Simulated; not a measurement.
These are results of an electronic-structure code, DFT PBE, scalar-relativistic, plane waves, PAW, not measurements. All cells share a 420 eV cutoff and Γ-centred k meshes spaced at most about 0.3 Å⁻¹ (about 0.25 or finer for metals, 2π included). Spin is collinear in cells that carry moments; the others ran without spin or lost their moments.

Each guess is relaxed in cell and atoms at zero pressure, on a coarse mesh first where it starts far from rest and then on a converged one. The steps can't lower the symmetry of the start, but it can rise. Energies are static (0 K, no zero-point motion).

Two unrelaxed guesses for WBr₂F₂:

Guess 1.

```xyz
5
Lattice="-2.3822 2.3822 5.6815 2.3822 -2.3822 5.6815 2.3822 2.3822 -5.6815" Properties=species:S:1:pos:R:3 pbc="T T T"
W     0.0000    0.0000    0.0000
Br    0.0000    2.3822    2.8408
Br    2.3822    0.0000    2.8408
F     0.0000    0.0000    4.4089
F     0.0000    0.0000    6.9542
```

Guess 2.

```xyz
5
Lattice="3.9013 0.0000 0.0000 -1.9507 3.3786 0.0000 0.0000 0.0000 6.7008" Properties=species:S:1:pos:R:3 pbc="T T T"
W     0.0000    0.0000    0.0000
Br    0.0000    2.2524    1.8098
Br    1.9507    1.1262    4.8911
F     1.9507    1.1262    2.3454
F     0.0000    2.2524    4.3555
```

Question: Where do they end, and which end is lower?

Answer: Guess 1 ends lower, by 0.33 eV/atom. Guess 1: I4/mmm at 25.8 Å³/atom → I4/mmm at 19.7 Å³/atom; Guess 2: P-3m1 at 17.7 Å³/atom → P-3m1 at 19.1 Å³/atom. Counting Br or F atoms around W (for each partner element, those within 1.25 times its shortest distance or 1.15 times the sum of covalent radii, where it is the nearest in units of that sum or under 1.3; a plus sign parts groups by distance over the sum of covalent radii), the end of guess 1 has W 2+8 and the end of guess 2 has W 6. End of guess 1. Conventional cell: a = 5.603 Å, c = 6.289 Å. W has 2 F at 1.85 Å and 8 Br at 3.21 Å; around Br lie 4 F at 2.81 Å, 2 Br at 3.14 Å and 4 W at 3.21 Å; F has 1 W at 1.85 Å, 1 F at 2.60 Å and 4 Br at 2.81 Å. End of guess 2. Conventional cell: a = 4.167 Å, c = 6.361 Å. Around W lie 6 Br at 2.67 Å and 6 F at 3.05 Å; Br is surrounded by 3 F at 2.51 Å and 3 W at 2.67 Å; F is surrounded by 3 Br at 2.51 Å, 1 Br at 3.03 Å and 3 W at 3.05 Å.

Ends held by symmetry can be saddle points. Neither end is the lowest form computed: that has space group P-3m1 (No. 164) and lies 8 meV/atom below the better end. No dispersion correction is applied, so the spacing and binding between layers, chains or molecules are poorly described (P-3m1), and this can change margins and order among such cells. These runs have no spin–orbit coupling, which can matter for W. A magnetic state wasn't ruled out in cells without spin, among them I4/mmm. The magnetic state reached may not be the lowest. Some candidate types were left out of the draw beforehand, so a known form may be missing.
